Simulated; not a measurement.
Molecular dynamics on a 2×2×1 supercell (16 atoms) of AlBP2 (ordering on zincblende), relaxed with r2SCAN. Forces come from PBEsol in a PAW code: a Nosé-Hoover thermostat at fixed volume, 1300 K, steps of 3 fs. Spin polarisation is off, nuclei are classical, and the run is far too short for thermal averages. The structure comes from a prototype and may be hypothetical.

```yaml
crystal:
  lattice:
    - [6.9842221671, 0.0, 0.0]
    - [0.0, 6.9842221671, 0.0]
    - [0.0, 0.0, 5.2135754173]
  atoms:
    - { symbol: B, position: [0.0, 0.0, 0.0] }
    - { symbol: P, position: [0.0, 0.25, 0.2091361165] }
    - { symbol: Al, position: [0.25, 0.25, 0.5] }
    - { symbol: P, position: [0.25, 0.0, 0.7908638835] }
    - { symbol: B, position: [0.0, 0.5, 0.0] }
    - { symbol: P, position: [0.0, 0.75, 0.2091361165] }
    - { symbol: Al, position: [0.25, 0.75, 0.5] }
    - { symbol: P, position: [0.25, 0.5, 0.7908638835] }
    - { symbol: B, position: [0.5, 0.0, 0.0] }
    - { symbol: P, position: [0.5, 0.25, 0.2091361165] }
    - { symbol: Al, position: [0.75, 0.25, 0.5] }
    - { symbol: P, position: [0.75, 0.0, 0.7908638835] }
    - { symbol: B, position: [0.5, 0.5, 0.0] }
    - { symbol: P, position: [0.5, 0.75, 0.2091361165] }
    - { symbol: Al, position: [0.75, 0.75, 0.5] }
    - { symbol: P, position: [0.75, 0.5, 0.7908638835] }
kpoints:
  mp_grid: { grid: [2, 2, 4] }
hamiltonian:
  xc: pbesol
scf:
  occupations: { method: fermi_dirac, width: 0.112 }
md:
  ensemble: nvt_nose_hoover
  temperature: 1300
  timestep: 3.0
  n_steps: 20
  initial_velocities: maxwell_boltzmann
  seed: 4744
```

Command: `dft run input.yaml --threads 4 --pin off --max-ram 3686MiB --backend cpu --events-out ev --progress --plain --runs-dir out`. Wall time 36 s on 4 threads of Arm Neoverse V2, on a shared host; peak host memory 0.65 GiB.

| step | t (fs) | T (K) | free energy F from step 0 (meV/atom) | kinetic energy (meV/atom) | largest force (eV/Å) |
| --- | --- | --- | --- | --- | --- |
| 0 | 0 | 1300 | 0.0 | 157.5 | 0.26 |
| 1 | 3 | 1222 | 9.4 | 148.0 | 1.19 |
| 2 | 6 | 983 | 39.1 | 119.1 | 2.64 |
| 3 | 9 | 681 | 77.0 | 82.6 | 3.93 |
| 4 | 12 | 472 | 103.3 | 57.2 | 4.37 |
| 5 | 15 | 445 | 106.2 | 53.9 | 3.68 |
| 6 | 18 | 552 | 92.6 | 66.8 | 2.87 |
| 7 | 21 | 681 | 76.8 | 82.5 | 2.56 |
| 8 | 24 | 761 | 67.6 | 92.3 | 2.56 |
| 9 | 27 | 779 | 66.2 | 94.4 | 2.49 |
| 10 | 30 | 745 | 71.2 | 90.2 | 2.23 |
| 11 | 33 | 675 | 80.4 | 81.8 | 1.84 |
| 12 | 36 | 590 | 91.6 | 71.5 | 1.84 |
| 13 | 39 | 513 | 101.9 | 62.1 | 2.05 |
| 14 | 42 | 464 | 108.6 | 56.2 | 2.11 |
| 15 | 45 | 451 | 110.7 | 54.7 | 2.02 |
| 16 | 48 | 467 | 109.4 | 56.6 | 1.93 |
| 17 | 51 | 497 | 106.5 | 60.3 | 2.07 |
| 18 | 54 | 531 | 103.4 | 64.4 | 2.31 |
| 19 | 57 | 564 | 100.5 | 68.4 | 2.50 |
| 20 | 60 | 594 | 98.2 | 71.9 | 2.83 |

The temperature starts at 1300 K, is lowest at step 5 (445 K, 15 fs) and ends at 594 K. The thermostat hasn't had time to restore it. The atoms start on their lattice sites with kinetic energy alone, so much of it first passes into potential energy. By the last step the atoms have moved 0.21 Å in the root mean square, the drift of the whole cell taken out, 0.36 Å at most.

Positions (Å) and forces (eV/Å) at step 20:
```
B   -0.027   0.098   0.102    -0.250   0.116  -0.992
P    0.128   1.924   1.198    -0.359  -0.713  -1.550
Al   1.938   1.816   2.526    -0.232   0.775   1.403
P    1.641   0.122   4.054     0.091  -0.092   1.336
B    0.083   3.610   0.013    -0.233  -0.230  -0.634
P   -0.152   5.310   1.075     0.807   0.176  -0.347
Al   1.605   5.307   2.606    -0.911   0.798   0.049
P    1.865   3.697   4.081    -0.201  -2.385   1.505
B    3.383   0.013  -0.039     0.157  -0.066   0.056
P    3.690   1.744   1.134    -0.215  -0.287  -1.176
Al   5.435   1.465   2.677    -0.443   2.102  -0.616
P    5.098  -0.165   4.055     0.394  -1.184   1.934
B    3.526   3.552   0.128     0.198  -0.730  -1.285
P    3.268   5.206   1.155     1.503   0.918  -1.371
Al   5.109   4.999   2.510    -0.169   0.516   1.003
P    5.317   3.345   4.125    -0.138   0.288   0.685
```
